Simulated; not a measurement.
Method: DFT PBE, scalar-relativistic, plane waves, PAW. Settings: cutoff 420 eV, Γ-centred meshes spaced at most about 0.3 Å⁻¹ (2π included), Gaussian smearing. No spin polarisation in the final relaxations.

The zero of energy is the elements' standard structures at the same level; no fitted shifts are applied. The references include crystalline Hg.

A relaxed structure of Cd3HgSe4 has 29.96 Å³/atom, −0.527 eV/atom against the elements, a gap of 0.09 eV on its mesh:

```cif
data_structure
_symmetry_space_group_name_H-M 'P-4m2'
_symmetry_Int_Tables_number 115
_cell_length_a 4.3977
_cell_length_b 4.3977
_cell_length_c 12.3927
_cell_angle_alpha 90.000
_cell_angle_beta 90.000
_cell_angle_gamma 90.000
_cell_volume 239.68
loop_
_atom_site_label
_atom_site_type_symbol
_atom_site_symmetry_multiplicity
_atom_site_Wyckoff_symbol
_atom_site_fract_x
_atom_site_fract_y
_atom_site_fract_z
_atom_site_occupancy
Cd1 Cd 1 a 0.00000 0.00000 0.00000 1
Cd2 Cd 2 f 0.50000 0.50000 0.24861 1
Hg1 Hg 1 d 0.00000 0.00000 0.50000 1
Se1 Se 2 g 0.50000 0.00000 0.12430 1
Se2 Se 2 g 0.00000 0.50000 0.37265 1
```

Q: Predict cell, energy and gap of Cd3HgS4 with the same space group and Wyckoff sites.

A: Cd3HgS4 has a = 4.206 Å, c = 11.863 Å: 26.23 Å³/atom, −0.531 eV/atom against the elements, a gap of 0.59 eV on its mesh. The volume per atom changes by -12.4 % and the formation energy by -0.004 eV/atom (from unrounded values). The gap widens by 0.50 eV. Covalent radii: Se 1.20 Å, S 1.05 Å; electronegativities 2.55 and 2.58. The cell follows the size of the atom. Cd on a site of symmetry -4m2 is surrounded by 4 S at 2.57 Å; Cd on a site of symmetry 2mm is surrounded by 4 S at 2.57 Å; Hg has 4 S at 2.59 Å; around S on its first site lie 2 Cd at 2.57 Å and 2 Hg at 2.59 Å; 1 more site not described.

```
Cd Hg S
1.0
     4.20595    0.00000    0.00000
     0.00000    4.20595    0.00000
     0.00000    0.00000   11.86280
Cd Hg S
3 1 4
Cartesian
  0.0000 0.0000 0.0000
  2.1030 2.1030 2.9484
  2.1030 2.1030 8.9144
  0.0000 0.0000 5.9314
  2.1030 0.0000 4.4181
  0.0000 2.1030 7.4447
  2.1030 0.0000 10.3887
  0.0000 2.1030 1.4741
```

The two cells were relaxed from separate starts that ended on the same group and sites; neither need be the stable form of its compound. These runs have no spin–orbit coupling, which can matter for Hg. Kohn–Sham gaps at this level usually fall short of measured ones. The missing spin–orbit coupling can work the other way here. The reference forms of S and Se are held partly by dispersion forces, which this level lacks. Cells relaxed within their symmetry can be saddle points.

Timing: of two of the runs behind this (PBE cell relaxation; inputs of 8 atoms), the shorter took 6 min of wall time and the longer 11 min, on one thread of AMD EPYC (Zen 3) or Intel Xeon at 2.5 GHz (Skylake/Cascade Lake). Launch command: `dft run input.yaml --threads 1 --pin off --max-ram 2560MiB --backend cpu --events-out ev --progress --plain --runs-dir out`. The hosts were shared with other jobs. The program was a development build.
